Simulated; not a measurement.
Antifluorite Rb2S, relaxed with r2SCAN, was run in a plane-wave code under altered settings. All numbers are computed, without spin polarisation but where a row says otherwise.

```
S Rb
1.0
     0.00000    3.88448    3.88448
     3.88448    0.00000    3.88448
     3.88448    3.88448    0.00000
S Rb
1 2
Cartesian
  0.0000 0.0000 0.0000
  1.9422 1.9422 1.9422
  5.8267 5.8267 5.8267
```

The base run's other keys:
```yaml
kpoints:
  mp_grid: { grid: [4, 4, 4] }
hamiltonian:
  xc: hse06
scf:
  occupations: { method: fixed }
  n_extra_bands: 4
```

It takes 11 iterations with 2277 plane waves at 420 eV and 8 k points, and leaves a mean stress of +0.09 GPa. The gap over this mesh is 2.917 eV. It ran on 4 threads of Arm Neoverse N1, on a shared host.

Outcomes, with energy and stress as changes against the base:
```csv
setting,outcome,ΔF (meV/atom),Δ mean stress (GPa),gap on the mesh (eV),iterations,wall time
"PBE hybrid, exx coeff 0.35, omega 0.3 1/Å",converged,–,-0.1,3.009,12,17 s
"PBE hybrid, exx coeff 1.0, omega 0.3 1/Å",converged,–,-0.8,5.042,17,22 s
hamiltonian.xc: lc_wpbe,converged,–,-0.3,7.759,12,23 s
basis.ecutwfc: 350,"converged, warned",+0.5,0.0,2.917,11,13 s
```
A dash marks a value that wasn't obtained or can't be compared. Stress is positive in compression. The base took 17 s.

- PBE hybrid, exx coeff 0.35, omega 0.3 1/Å. That is 35 % exact exchange, screened with ω = 0.3 1/Å, against HSE06's 25 % screened at 0.208 1/Å. The mean stress moves by -0.1 GPa and the gap on the mesh by +0.093 eV (to 3.009). Totals of different functionals aren't comparable.
- PBE hybrid, exx coeff 1.0, omega 0.3 1/Å. That is 100 % exact exchange, screened with ω = 0.3 1/Å, against HSE06's 25 % screened at 0.208 1/Å. The mean stress moves by -0.8 GPa and the gap on the mesh by +2.125 eV (to 5.042). Totals of different functionals aren't comparable.
- hamiltonian.xc: lc_wpbe. The mean stress moves by -0.3 GPa and the gap on the mesh by +4.843 eV (to 7.759). It's another functional on the same cell, so totals aren't comparable.
- basis.ecutwfc: 350. 1807 plane waves in place of 2277. Energy, stress and gap stay within 1 meV an atom, 0.1 GPa and 0.005 eV of the base. Even this lower cutoff holds these numbers. Warned: cutoff below recommended.

Within 1 meV an atom, 0.1 GPa and 0.005 eV of the base stay: basis.ecutwfc: 350.

The stress of a hybrid is loosely converged in these runs.

The meshes of the hybrids are coarse, so their gaps aren't converged to the digits shown.
